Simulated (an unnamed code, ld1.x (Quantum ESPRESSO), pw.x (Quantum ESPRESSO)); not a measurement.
**From atom to crystal: TM potential for phosphorus (P)**

ld1.x (Quantum ESPRESSO) 7.5 input, shortened:

```
&input
   title='P', zed=15., rel=1, dft='PBESOL', iswitch=3,
   config='[Ne] 3s1 3p4'
 /
 &inputp
   pseudotype=2, tm=.true., lloc=-1, rcloc=1.18,
   nlcc=.true., new_core_ps=.true., rcore=0.75
 /
2
3S  1  0   1.00   0.00  1.44  1.44  0.0
3P  2  1   4.00   0.00  1.34  1.34  0.0
 &test
   configts(1)='3s1 3p4'
 /
```

Crystal test: fcc P in pw.x 7.5, no spin, 15³ k-points, Fermi–Dirac smearing 0.01 Ry, cutoffs 120/480 Ry. The reference is all-electron LAPW (unnamed code) with the same functional, mesh and smearing; V0 and B0 come from Birch–Murnaghan fits to the pressures at five volumes. Errors are pseudo minus all-electron; Δ is the rms difference of the E(V) curves that follow from these fits, minima aligned, over ±6 % about the mean V0. Mesh and smearing are coarse, so the numbers serve the comparison and aren't converged zero-temperature values; the lattice is a test structure that the element need not adopt.

All-electron: a0 = 3.827 Å (V0 = 14.01 Å³/atom), B0 = 103.0 GPa.

**Question.** How far does the potential miss the all-electron equation of state?

**Answer.** mean pressure error (GPa): +3.64; a0 (Å): 3.870; a0 error (%): +1.13; B0 error (%): +0.3; Δ (meV/atom): 10.8. This is a poor potential for the solid.

```
V (Å³/atom)  P all-electron (GPa)  P pseudo (GPa)
     13.391                  5.09            9.44
     13.744                  2.06            6.03
     14.096                 -0.60            3.01
     14.448                 -2.97            0.32
     14.801                 -5.09           -2.10
```

**Question.** At the middle volume, how do free energy and pressure move when the wave cutoff is lowered (ecutrho kept at four times it)?

**Answer.**

| cutoff (Ry) | shift of F (meV/atom) | shift of P (GPa) |
| --- | --- | --- |
| 54 | +39.9 | -1.76 |
| 72 | +12.5 | -0.05 |
| 96 | +5.3 | -0.28 |

The run at the middle volume (120 k-points, 6 iterations) took about 18 s on one core of a shared host (Neoverse-V2, 192 threads, 742 GiB, load 70).
